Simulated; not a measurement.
# Sc₃Ag₂Sn₃: reading a single point

```
Sc Ag Sn
1.0
     3.38372    6.10530    0.04317
    -3.62799    6.24633    0.09723
    -0.03312    0.04966    4.28074
Sc Ag Sn
3 2 3
Direct
  0.57313 0.39711 0.38091
  0.45819 0.96300 0.51263
  0.98021 0.58064 0.49529
  0.82179 0.03091 0.92585
  0.03671 0.20928 0.00039
  0.63678 0.68252 0.96894
  0.36773 0.31593 0.00292
  0.03204 0.96451 0.51772
```

The numbers come from plane-wave PAW DFT: LDA, no spin polarisation, 420 eV, 3×3×4 (shifted by 0.5, 0, 0 steps) k points, fermi-dirac occupations (width 0.1 eV). Nothing was relaxed.

Question: Which atom feels the largest force, and which way?

Answer: The largest is on Ag4: 8.92 eV/Å, components (-3.46, -5.77, 5.85). It makes 163° with the line to a nearest neighbour, Sn8 at 2.17 Å, pointing away from it.

Question: What is the formation energy?

Answer: -0.02 eV an atom against the elements' usual phases (free molecules for gases, crystals otherwise, with no correction for O₂ or N₂), too near zero to call. Relaxing would lower it.

Question: Describe some of the short contacts.

Answer: Ag–Sn at 2.17 Å: least valence density 0.88 e/Å³ and ELF 0.29 there. Sc–Sn at 2.45 Å: least valence density 0.47 e/Å³ and ELF 0.31 there. Ag–Ag at 2.46 Å: least valence density 0.51 e/Å³ and ELF 0.20 there. These are pseudo-fields; inside the PAW spheres they differ from the all-electron ones.

Question: Is the cell too large or too small?

Answer: The pressure is 4.3 GPa (compression positive), so with the atoms held at these fractions the cell would first expand; the forces are large, so a full relaxation may end otherwise. The principal stresses -2.6, 4.7, 10.8 GPa differ, so its shape would change too.

Question: Is there a gap?

Answer: It is a metal, with about 4.9 states/eV a cell as the mean within 0.25 eV of the Fermi level, mostly Sc d (56 %) and Sn p (35 %).

Origin: a cell with a point defect, so it need not be a known compound. Caveats: the k mesh is coarse if the cell is a metal; atoms or cell far from equilibrium.

Time and hardware: the run behind this (8 atoms in its input) took 85 s of wall time on 2 threads (processor not recorded). The program was a development build.
